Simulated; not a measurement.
Level of theory: DFT PBE, scalar-relativistic, plane waves, PAW. All cells share a 420 eV cutoff and Γ-centred k meshes spaced at most about 0.3 Å⁻¹ (about 0.25 or finer for metals, 2π included). No spin polarisation.

Each guess is relaxed in cell and atoms at zero pressure, on a coarse mesh first where it starts far from rest and then on a converged one. The steps can't lower the symmetry of the start, but it can rise. Energies are static (0 K, no zero-point motion).

Two unrelaxed guesses for BiSbTe₂S:

A.

```cif
data_structure
_symmetry_space_group_name_H-M 'P4/mmm'
_symmetry_Int_Tables_number 123
_cell_length_a 4.4111
_cell_length_b 4.4111
_cell_length_c 9.6496
_cell_angle_alpha 90.000
_cell_angle_beta 90.000
_cell_angle_gamma 90.000
_cell_volume 187.76
loop_
_atom_site_label
_atom_site_type_symbol
_atom_site_symmetry_multiplicity
_atom_site_Wyckoff_symbol
_atom_site_fract_x
_atom_site_fract_y
_atom_site_fract_z
_atom_site_occupancy
Sb1 Sb 1 b 0.00000 0.00000 0.50000 1
Bi1 Bi 1 d 0.50000 0.50000 0.50000 1
Te1 Te 2 h 0.50000 0.50000 0.27008 1
S1 S 1 c 0.50000 0.50000 0.00000 1
```

B.

```cif
data_structure
_symmetry_space_group_name_H-M 'P4/mmm'
_symmetry_Int_Tables_number 123
_cell_length_a 5.2539
_cell_length_b 5.2539
_cell_length_c 5.4181
_cell_angle_alpha 90.000
_cell_angle_beta 90.000
_cell_angle_gamma 90.000
_cell_volume 149.56
loop_
_atom_site_label
_atom_site_type_symbol
_atom_site_symmetry_multiplicity
_atom_site_Wyckoff_symbol
_atom_site_fract_x
_atom_site_fract_y
_atom_site_fract_z
_atom_site_occupancy
Sb1 Sb 1 d 0.50000 0.50000 0.50000 1
Bi1 Bi 1 a 0.00000 0.00000 0.00000 1
Te1 Te 2 e 0.50000 0.00000 0.50000 1
S1 S 1 c 0.50000 0.50000 0.00000 1
```

Problem. Where do they end, and which end is lower?

Solution. B ends lower, by 176 meV/atom. A: P4/mmm at 37.6 Å³/atom → P4/mmm at 41.8 Å³/atom; B: P4/mmm at 29.9 Å³/atom → P4/mmm at 32.8 Å³/atom. The shortest distance is 2.40 Å (Te–S) in the end of A and 2.43 Å (Sb–S) in the end of B. End of A. Conventional cell: a = 4.371 Å, c = 10.944 Å. Sb is surrounded by 4 Bi at 3.09 Å; around Bi lie 2 Te at 3.07 Å and 4 Sb at 3.09 Å; Te is surrounded by 1 S at 2.40 Å and 1 Bi at 3.07 Å; S has 2 Te at 2.40 Å. End of B. Conventional cell: a = 5.804 Å, c = 4.868 Å. Around Sb lie 2 S at 2.43 Å and 4 Te at 2.90 Å; Bi is surrounded by 8 Te at 3.79 Å and 4 S at 4.10 Å; Te is surrounded by 2 Sb at 2.90 Å, 4 Bi at 3.79 Å and 4 S at 3.79 Å; S has 2 Sb at 2.43 Å, 8 Te at 3.79 Å and 4 Bi at 4.10 Å.

Ends held by symmetry can be saddle points. Neither end is the lowest form computed: that has space group P3m1 (No. 156) and lies 286 meV/atom below the better end. Even the lowest of the cells shown lies +0.35 eV/atom against the elements. Spin–orbit coupling, which can matter for Bi, Sb and Te, is left out. Some candidate types were left out of the draw beforehand, so a known form may be missing.
